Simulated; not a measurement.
## Relaxing cobalt (A15)

These are results of DFT, PBE, plane waves (420 eV) with PAW, scalar-relativistic, not measurements.

k-point mesh 6×6×6, Fermi-Dirac smearing 0.1 eV, no spin polarisation. Cell and atoms relax.

Starting structure:

```
Co
1.0
     4.45786    0.00000    0.00000
     0.00000    4.45786    0.00000
     0.00000    0.00000    4.45786
Co
8
Direct
  0.00000 0.00000 0.00000
  0.50000 0.50000 0.50000
  0.25000 0.00000 0.50000
  0.75000 0.00000 0.50000
  0.50000 0.25000 0.00000
  0.50000 0.75000 0.00000
  0.00000 0.50000 0.25000
  0.00000 0.50000 0.75000
```

Question: The pressure at the start is -8.8 GPa. By how much does the volume change?

Answer: From 11.07 to 10.63 Å³ per atom, -4.0 %. The final cell has a = 4.397 Å.

Question: How much energy does the relaxation gain?

Answer: 12.7 meV per atom.

Path of the relaxation (the plane waves are chosen anew near the end, which can shift the energy a little):

| step | E − E(final) (meV/atom) | V (Å³/atom) | P (GPa) | max force (eV/Å) |
| --- | --- | --- | --- | --- |
| 0 | 12.73 | 11.074 | -8.79 | 0.000 |
| 1 | 1.88 | 10.806 | -3.74 | 0.000 |
| 2 | -0.39 | 10.615 | 0.31 | 0.000 |
| 3 | -0.39 | 10.629 | -0.01 | 0.000 |
| 4 | 0.00 | 10.629 | -0.03 | 0.000 |

Spin polarisation is off here; a magnetic state may lie lower.

Timing: the PBE relaxation behind this (8 atoms in its input) took 34 s (wall time) on 2 threads (processor not recorded). The program was a development build.
